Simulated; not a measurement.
Equation of state of caesium, hcp

All numbers below come from an electronic-structure code, DFT, BLYP, plane waves (420 eV) with PAW, scalar-relativistic. The PAW files were generated under PBE, with cores re-solved for the functional.

The cell is scaled uniformly from the relaxed one, with fractional coordinates and shape fixed. Energies are extrapolated to zero smearing, pressures are those at the given smearing. Magnetic state: spin not included.

```tsv
V (Å³/atom)	E − E₀ (meV/atom)	P (GPa)
109.889	12.0	0.27
114.884	5.2	0.17
119.878	1.4	0.08
124.873	0.0	0.01
129.868	0.7	-0.05
134.863	3.1	-0.10
139.858	6.8	-0.14
```

Q: Fit a third-order Birch-Murnaghan equation.

A: V₀ = 125.52 Å³/atom, B₀ = 1.6 GPa, B₀′ = 3.9.

Run times: 7 timed runs behind this (BLYP equation of state) needed 3.2 to 6.7 s of wall time each (median 4 s), on 2 threads of Intel Xeon Platinum 8259CL (Skylake/Cascade Lake). Shared hosts; development build.
